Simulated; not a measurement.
What a trial cell of Zr₂C relaxes into

Computed with an electronic-structure code, DFT PBE, scalar-relativistic, plane waves, PAW. Cutoff 420 eV, Γ-centred k mesh, Gaussian smearing, no spin polarisation in the final step.

Zr₂C was placed on the anti-CaC2 structure type (I4/mmm, No. 139), with C in place of Ca, Zr in place of C, at a guessed volume.

```
CELL_PARAMETERS angstrom
-1.85963 1.85963 3.04999
1.85963 -1.85963 3.04999
1.85963 1.85963 -3.04999
ATOMIC_POSITIONS crystal
Zr 0.59300 0.59300 0.00000
Zr 0.40700 0.40700 0.00000
C 0.00000 0.00000 0.00000
```

Cell and atoms relax at zero pressure; the relaxation can't lower the symmetry of the start. After a coarse first stage the cell is made exact in the group found at 0.06 Å.

Formation energies are uncorrected and refer to the elements' standard structures at the same level.

Problem. What does it relax into?

Solution. It keeps I4/mmm (No. 139), but not the shape of the type it started on. Conventional cell: a = 2.966 Å, c = 11.035 Å. Zr is coordinated by 4 C at 2.50 Å, 1 Zr at 2.70 Å and 4 Zr at 2.97 Å; around C lie 8 Zr at 2.50 Å and 4 C at 2.97 Å.

```cif
data_structure
_symmetry_space_group_name_H-M 'I4/mmm'
_symmetry_Int_Tables_number 139
_cell_length_a 2.9662
_cell_length_b 2.9662
_cell_length_c 11.0353
_cell_angle_alpha 90.000
_cell_angle_beta 90.000
_cell_angle_gamma 90.000
_cell_volume 97.09
loop_
_atom_site_label
_atom_site_type_symbol
_atom_site_symmetry_multiplicity
_atom_site_Wyckoff_symbol
_atom_site_fract_x
_atom_site_fract_y
_atom_site_fract_z
_atom_site_occupancy
Zr1 Zr 4 e 0.50000 0.50000 0.12245 1
C1 C 2 a 0.00000 0.00000 0.00000 1
```

Problem. What are its volume, energy, density and gap?

Solution. The volume per atom is 16.18 Å³ and the density is 6.65 g/cm³. The energy over the elements is 0.18 eV/atom and the gap on the 22×22×22 mesh is 0 eV (a metal).

The final run used a 22×22×22 mesh on its 3-atom cell and 0.10 eV smearing. For metals, differences of a few meV/atom aren't resolved. A structure relaxed within its symmetry needn't be a true minimum.

Cost: 3 runs of about 6.6 core-minutes in all, on Arm Neoverse V1 (shared hosts).